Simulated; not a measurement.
Theory: DFT PBE, scalar-relativistic, plane waves, PAW. Settings: cutoff 420 eV, Γ-centred meshes spaced at most about 0.3 Å⁻¹, and about 0.25 Å⁻¹ or finer for metals (2π included), Gaussian smearing. No spin polarisation in the final relaxations.

These are static total energies at zero pressure. All come from trial cells, and lower structures may exist.

Problem. Order these relaxed structures of IrW3 by energy, lowest first, with the energy over the lowest of them.
A.

```
Ir W
1.0
     0.00000    3.16499    3.16499
     3.16499    0.00000    3.16499
     3.16499    3.16499    0.00000
Ir W
1 3
Direct
  0.00000 0.00000 0.00000
  0.25000 0.25000 0.25000
  0.75000 0.75000 0.75000
  0.50000 0.50000 0.50000
```

B.

```
Ir W
1.0
     3.97751    0.00000    0.00000
     0.00000    3.97751    0.00000
     0.00000    0.00000    3.97751
Ir W
1 3
Cartesian
  1.9888 1.9888 1.9888
  0.0000 0.0000 1.9888
  0.0000 1.9888 0.0000
  1.9888 0.0000 0.0000
```

C.

```
Ir W
1.0
     3.23799    0.00000    0.00000
     0.00000    3.23799    0.00000
     0.00000    0.00000    6.05499
Ir W
1 3
Direct
  0.00000 0.00000 0.00000
  0.50000 0.50000 0.25332
  0.50000 0.50000 0.74668
  0.00000 0.00000 0.50000
```

D.

```
Ir W
1.0
     2.79073    0.00000    0.00000
    -1.39537    2.41684    0.00000
     0.00000    0.00000    9.39837
Ir W
1 3
Direct
  0.66667 0.33333 0.00000
  0.66667 0.33333 0.50000
  0.33333 0.66667 0.23858
  0.33333 0.66667 0.76142
```

Solution. B (0 meV/atom), D (101 meV/atom), C (119 meV/atom), A (183 meV/atom). Forms: B Cu3Au (L1_2) type, Pm-3m; D Ir and W ordered on hcp sites, P-6m2; C Ir and W ordered on bcc sites, P4/mmm; A BiF3 (D0_3) type, Fm-3m. Counting all near atoms (those within 1.25 times the shortest distance at each site; a plus sign parts nearer from farther groups; a slash parts the counts of unlike sites): B has Ir 12, W 12; D has Ir 12, W 12; C has Ir 14, W 14/8+6; A has Ir 8+6, W 8+6. Even the lowest lies +0.04 eV/atom against the elements.

These runs have no spin–orbit coupling, which can matter for Ir and W. Cells relaxed within their symmetry can be saddle points. Some candidate types were left out of the draw beforehand, so a known form may be missing.

Run times: 4 of the runs behind this (PBE cell relaxation; inputs of 4 atoms) needed 40 s to 4.7 min of wall time each, on one thread of Intel Xeon at 2.5 GHz (Skylake/Cascade Lake). Launch command: `dft run input.yaml --threads 1 --pin off --max-ram 2560MiB --backend cpu --events-out ev --progress --plain --runs-dir out`. The hosts were shared, and the program was a development build.
